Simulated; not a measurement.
A relaxed cell of BN is given with its symmetry left out. The cell was found from a structure generator's guess, not taken from experiment.

Method: DFT PBE+D3(BJ), scalar-relativistic, plane waves, PAW. Cutoff 420 eV, Γ-centred mesh, Gaussian smearing, no spin polarisation.

Only a and b repeat, and vacuum parts the sheet from its images along c.

```
CELL_PARAMETERS angstrom
2.50772 0.00000 0.00000
-1.25386 2.17175 0.00000
0.00000 0.00000 31.12454
ATOMIC_POSITIONS crystal
B 0.00000 0.00000 0.23529
B 0.66667 0.33333 0.34303
N 0.66667 0.33333 0.23524
N 0.00000 0.00000 0.34308
```

Energies over the elements count from the elements' standard structures at the same level (N₂ as a molecule), with no fitted energy shifts.

(1) What layer group does it have?

(2) How far does it lie from the elements in energy?

(3) Is it a metal?

Results:

(1) p-3m1 (No. 72). In-plane cell: a = 2.508 Å, b = 2.508 Å, γ = 120.0°, thickness 3.36 Å between the outermost nuclei. B at height 0.00 Å has 3 N at 1.45 Å; N at height 0.00 Å has 3 B at 1.45 Å.

(2) −1.244 eV/atom. It lies below the elements, which doesn't yet make it stable against other compounds or structures.

(3) No, the gap on the 12×12×1 mesh is 4.51 eV.

The last run used a 12×12×1 mesh for its 4-atom cell and Gaussian smearing of 0.02 eV. Kohn–Sham gaps at this level usually fall short of measured ones. Symmetry constrained the relaxation, so the result can be a saddle point.

Wall-clock times with 4 atoms in the input, where recorded: PBE+D3(BJ) single point, 6.3 s; PBE+D3(BJ) cell relaxation (2 runs), 15 to 63 s each. They ran on one thread of Intel Xeon at 2.7 GHz. Launch command: `dft run input.yaml --threads 1 --pin off --max-ram 2560MiB --backend cpu --events-out ev --progress --plain --runs-dir out`. Each time covers all that its run computed. The hosts were shared with other jobs. The program was a development build.
